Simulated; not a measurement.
Theory: DFT PBE, scalar-relativistic, plane waves, PAW. All cells share a 420 eV cutoff and Γ-centred k meshes spaced at most about 0.3 Å⁻¹ (about 0.25 or finer for metals, 2π included). No spin polarisation.

All energies are static (0 K, no zero-point motion).

Question: Order these relaxed structures of Zr2W by energy, lowest first, with the energy over the lowest of them.
A.

```
CELL_PARAMETERS angstrom
-3.40943 3.40943 2.77455
3.40943 -3.40943 2.77455
3.40943 3.40943 -2.77455
ATOMIC_POSITIONS crystal
Zr 0.66666 0.16666 0.83332
Zr 0.16666 0.33334 0.50000
Zr 0.33334 0.83334 0.16668
Zr 0.83334 0.66666 0.50000
W 0.25000 0.25000 0.00000
W 0.75000 0.75000 0.00000
```

B.

```
CELL_PARAMETERS angstrom
2.83675 -1.44196 0.00000
2.83675 1.44196 0.00000
-1.14697 0.00000 7.50384
ATOMIC_POSITIONS crystal
Zr 0.82490 0.82490 0.31241
Zr 0.17511 0.17511 0.68759
W 0.00000 0.00000 0.00000
```

Answer: A (0 meV/atom), B (124 meV/atom). Forms: A I4/mcm; B C2/m. Counting all near atoms (those within 1.25 times the shortest distance at each site; a plus sign parts nearer from farther groups): A has Zr 4+3+8, W 10; B has Zr 10, W 12. Both come from invented guesses. Even the lowest of the cells shown lies +0.19 eV/atom against the elements.

These runs have no spin–orbit coupling, which can matter for W. Cells relaxed within their symmetry can be saddle points. Some types were kept out of the candidates beforehand, so the set may lack a known form.
